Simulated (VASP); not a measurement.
HfS2: single point with PBEsol

The system is HfS2, a slab with vacuum.

```
Hf S
1.0
     3.60215    0.00000    0.00000
    -1.80108    3.11956    0.00000
     0.00000    0.00000   29.84936
Hf S
1 2
Direct
  0.33333 0.66667 0.30151
  0.66667 0.33333 0.34983
  0.00000 0.00000 0.25320
```

The cell was built by a generator and needn't be a form met in nature.

| Item | Value |
| --- | --- |
| Program | VASP 6.6.1 |
| Task | single point |
| Functional | PBEsol |
| Potentials or basis | VASP PAW PBE potentials, release 64 (Hf_pv, S) |
| Cutoff | 520 eV |
| k mesh | 9 × 9 × 1 |
| Occupations | gaussian, width 0.02 eV |
| Spin | no spin polarisation |
| Dipole correction | yes |
| Further INCAR settings | ALGO = Normal; EDIFF = 1e-06; NBANDS = 18 |

* Largest force: 0.038 eV/Å
* Band gap on the k mesh: 1.16 eV, indirect (least direct gap 1.99 eV)

Forces on the atoms (eV/Å):
```
Hf   0.000  0.000  0.000
S    0.000  0.000 -0.038
S    0.000  0.000  0.038
```

Levels at points of the mesh, in eV from the valence-band top:
```csv
k point,band 7,band 8,band 9,band 10,band 11,band 12,band 13,band 14,band 15,band 16
"(0.00, 0.00, 0.00)",-2.69,-2.69,-0.96,0.00,0.00,1.99,1.99,2.73,5.36,5.78
```

Run time: 110 s on 1 thread of Intel(R) Xeon(R) Platinum 8259CL CPU @ 2.50GHz (Skylake/Cascade Lake), on a shared host, peak memory 0.45 GiB.

Caveat: the PAW data sets were made with another functional, which shifts forces and pressure a little; spin-orbit coupling is left out, which moves the levels of the heavy elements. PBEsol gaps usually lie below the measured ones, often by a third to a half.
